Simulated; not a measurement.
## Understanding KLuSe2 (NaFeO2-type structure) from first principles

Method: PBE, scalar-relativistic; no spin polarisation; PAW, 420 eV, Γ-centred 10×10×10 mesh, 0.05 eV Gaussian smearing; PAW files: the program's generated set soft_2.

The start was a prototype's sites filled with these elements, not a measured cell.

The relaxed structure (symmetry read at 0.01 Å). It takes space group R-3m (No. 166, trigonal). Conventional cell: a = 4.140 Å, b = 4.140 Å, c = 23.003 Å, α = 90.00°, β = 90.00°, γ = 120.00°. K (site symmetry -3m) is surrounded by 6 Se at 3.31 Å. Lu (site symmetry -3m) has 6 Se at 2.85 Å as nearest neighbours. Se (site symmetry 3m) is surrounded by 3 Lu at 2.85 Å. (Neighbours are counted to 15 % beyond the shortest distance.)

Results at this level of theory:

```
Volume                                                : 28.46 Å³/atom
Band gap                                              : 1.99 eV
Smallest direct gap                                   : 2.78 eV
Bader charges                                         : K 0.78; Lu 1.85; Se -1.32 e
f electrons (orthogonalised atomic orbitals)          : Lu 14.00
Formation energy from the elements (0 K, uncorrected) : -1.71 eV/atom
Bulk modulus (Birch–Murnaghan)                        : 37 GPa
Pressure derivative B0′                               : 4.5
```

Problem. Should it be a metal or an insulator?

Solution. Formal charges K⁺, Lu³⁺, Se²⁻ balance and leave closed shells on every ion, so a band insulator is expected, and the gap is 1.99 eV.

It is indirect: 1.99 eV, against 2.78 eV for the smallest direct gap. Within 0.6 eV of the edges the projected states are 94 % Se 4p at the top of the valence band and 81 % Lu 5d at the bottom of the conduction band. The lowest excitation takes an electron from Se back to Lu, as in polar semiconductors.

Shannon's ionic radii give a check on the bond lengths: K⁺ with 6 neighbours 1.38 Å + Se²⁻ 1.98 Å = 3.36 Å against a computed mean of 3.31 Å; Lu³⁺ with 6 neighbours 0.86 Å + Se²⁻ 1.98 Å = 2.84 Å against a computed mean of 2.85 Å. Sums and bonds agree within 3 %, so ion sizes set the bond lengths.

Problem. How ionic is it?

Solution. Bader charges against formal ones: K +0.78 (+1), Lu +1.85 (+3), Se −1.32 (−2). The cations give up 66 % of the formal charge; Bader charges stay under formal ones because the anions' density reaches into the cations' basins.

Problem. How stiff is it, in energy terms?

Solution. B0·V0 = 37.4 GPa × 28.45 Å³ = 6.63 eV/atom sets the scale: near the minimum ΔE ≈ ½ B0 V0 x², with x = V/V0 − 1, and a pressure of 0.4 GPa squeezes the volume by about 1 %. At the ends of the curve: x = −5.5 % predicts 10.0 meV/atom and the run gives 11.1; x = +10.0 % predicts 33.3 meV/atom and the run gives 27.9. The curve is steeper than the parabola on the compressed side and flatter on the expanded side: the bulk modulus rises with pressure.

Semilocal functionals underestimate band gaps, commonly by a third or more. No spin–orbit coupling, a notable omission for heavy elements.

Wall time of the runs with 4 atoms in the input, where recorded: PBE fixed-volume relaxation (7 runs), 67 to 84 s each; PBE single point, 87 s. They ran on 2 threads of Arm Neoverse V1. Launch command: `dft run input.yaml --threads 2 --pin off --max-ram 2662MiB --backend cpu --events-out ev --progress --plain --runs-dir out`. The times give a sense of scale, and aren't a controlled comparison. The hosts were shared, so the times are rough. The program was a development build.
